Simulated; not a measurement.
Computed with DFT PBE, scalar-relativistic, plane waves, PAW. The final run on the 8-atom cell used 420 eV, a Γ-centred 8×8×4 mesh, 0.02 eV smearing and no spin polarisation.

Formation energies are uncorrected and count from the elements' standard states at the same level.

Q: Give a relaxed trial structure of a tetragonal semiconductor that holds S and 2 more elements, with a gap near 0.6 eV, a formation energy near −0.53 eV/atom and about 26 Å³ per atom, in a cell of 8 atoms. Its symmetry should be P-4m2 (No. 115).

A: Cd3HgS4, space group P-4m2 (No. 115). Cd on a site of symmetry -4m2 has 4 S at 2.57 Å; around Cd on a site of symmetry 2mm lie 4 S at 2.57 Å; Hg has 4 S at 2.59 Å; S on its first site is surrounded by 2 Cd at 2.57 Å and 2 Hg at 2.59 Å; 1 more site not described.

```yaml
crystal:
  lattice:
    - [4.20595, 0.00000, 0.00000]
    - [0.00000, 4.20595, 0.00000]
    - [0.00000, 0.00000, 11.86280]
  atoms:
    - { symbol: Cd, position: [0.00000, 0.00000, 0.00000] }
    - { symbol: Cd, position: [0.50000, 0.50000, 0.24854] }
    - { symbol: Cd, position: [0.50000, 0.50000, 0.75146] }
    - { symbol: Hg, position: [0.00000, 0.00000, 0.50000] }
    - { symbol: S, position: [0.50000, 0.00000, 0.37243] }
    - { symbol: S, position: [0.00000, 0.50000, 0.62757] }
    - { symbol: S, position: [0.50000, 0.00000, 0.87574] }
    - { symbol: S, position: [0.00000, 0.50000, 0.12426] }
```

The volume per atom is 26.23 Å³. The density is 5.27 g/cm³. The formation energy is −0.531 eV/atom and the gap on the 8×8×4 mesh of the 8-atom cell is 0.59 eV.

The cell was found from a structure generator's guess, not taken from experiment. Other answers may fit too; this one was computed.

Spin–orbit coupling, which can matter for Hg, is left out. Kohn–Sham gaps at this level usually fall short of measured ones. The missing spin–orbit coupling can work the other way here. The reference form of S is held partly by dispersion forces, which this level lacks. A later test with randomly moved atoms came back to the same energy, though modes that don't fit the test's cell weren't probed.

Wall time of the runs with 8 atoms in the input, where recorded: PBE single point, 17 s; PBE cell relaxation (2 runs), 62 s to 6 min each. They ran on one thread of AMD EPYC (Zen 3). Launch command: `dft run input.yaml --threads 1 --pin off --max-ram 2560MiB --backend cpu --events-out ev --progress --plain --runs-dir out`. The times give a sense of scale, and aren't a controlled comparison. The hosts were shared, so the times are rough. The program was a development build.
